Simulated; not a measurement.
ReGe₂S₄: competing structures

Computed with DFT PBE, scalar-relativistic, plane waves, PAW. All cells share a 420 eV cutoff and Γ-centred k meshes spaced at most about 0.3 Å⁻¹ (about 0.25 or finer for metals, 2π included). Spin is collinear in cells that carry moments; the others ran without spin or lost their moments.

The zero of energy is the elements' standard structures at the same level; no fitted shifts are applied.

These are static total energies at zero pressure. The comparison covers the computed candidates alone. The k mesh leaves some 4 meV/atom of noise in the energy of each metallic cell. No dispersion correction is applied, so the spacing and binding between layers, chains or molecules are poorly described (P-3m1, P31m), and this can change margins and order among such cells. These runs have no spin–orbit coupling, which can matter for Re. In Cmmm at 20.5 Å³/atom an odd number of electrons in the primitive cell allows no gap without spin; a larger cell or a magnetic state could open one. The reference form of S is held partly by dispersion forces, which this level lacks. Another magnetic order may lie lower.

Invented guesses were relaxed alike, and ends that match in structure, energy and magnetic state were merged. ΔE counts from the first row. Coordination counts S atoms around Ge and Re (those within 1.25 times the shortest such distance or 1.15 times the sum of covalent radii; a plus sign parts nearer from farther groups).

| # | reached from | type and space group | atoms | Å³/atom | coordination | ΔE (meV/atom) | gap on mesh (eV) | moments |
| --- | --- | --- | --- | --- | --- | --- | --- | --- |
| 1 | a relaxed cell, shaken at random and relaxed again | Amm2 (No. 38) | 7 | 21.2 | Re 6, Ge 4+2 | 0 | 0.00 | parallel, 0.9 μB |
| 2 | Ca2SnS4 type (Cmmm) | Cmmm (No. 65) | 7 | 20.7 | Re 6, Ge 6 | 9 | 0.00 | parallel, 1.1 μB |
| 3 | CrGa2S4 type (P-3m1) | P-3m1 (No. 164) | 7 | 26.7 | Re 6, Ge 3 | 20 | 0.00 | parallel, 0.5 μB |
| 4 | Ca2SnS4 type (Cmmm) | Cmmm (No. 65) | 7 | 20.5 | Re 6, Ge 6 | 23 | 0.00 | none |
| 5 | random cell | P31m (No. 157) | 7 | 28.1 | Re 4, Ge 3 | 190 | 0.00 | none |

The lowest: Space group Amm2 (No. 38), orthorhombic, a = 3.586 Å, b = 10.220 Å, c = 8.100 Å. Ge is surrounded by 4 S at 2.45–2.62 Å and 2 S at 2.98 Å; around Re lie 6 S at 2.42–2.46 Å; around S on a site of symmetry m lie 1 Re at 2.43 Å, 2 Ge at 2.45 Å and 2 Ge at 2.98 Å; S on a site of symmetry mm2 has 2 Re at 2.46 Å and 2 Ge at 2.58 Å; S on a second site of symmetry mm2 has 2 Re at 2.42 Å and 2 Ge at 2.62 Å. Its energy over the elements is −0.21 eV/atom. It lies below the elements, which doesn't yet make it stable against other compounds or structures. An observed structure of this formula, if there is one, may be missing.

```
Ge Re S
1.0
     3.58554    0.00000    0.00000
     0.00000    5.10989    4.04999
     0.00000   -5.10989    4.04999
Ge Re S
2 1 4
Direct
  0.50000 0.03656 0.52308
  0.50000 0.52308 0.03656
  0.00000 0.98742 0.98742
  0.00000 0.74782 0.22311
  0.00000 0.22311 0.74782
  0.50000 0.19465 0.19465
  0.50000 0.78728 0.78728
```

The second: Space group Cmmm (No. 65), orthorhombic, a = 7.687 Å, b = 10.387 Å, c = 3.621 Å. Ge has 6 S at 2.61–2.65 Å; Re is surrounded by 6 S at 2.42–2.44 Å; S on a site of symmetry m2m has 1 Re at 2.42 Å and 4 Ge at 2.65 Å; around S on a site of symmetry 2mm lie 2 Re at 2.44 Å and 2 Ge at 2.61 Å. Counting S atoms around Ge and Re, the first has Re 6, Ge 4+2 and the second has Re 6, Ge 6. Cells relaxed within their symmetry can be saddle points. Some candidate types were left out of the draw beforehand, so a known form may be missing.
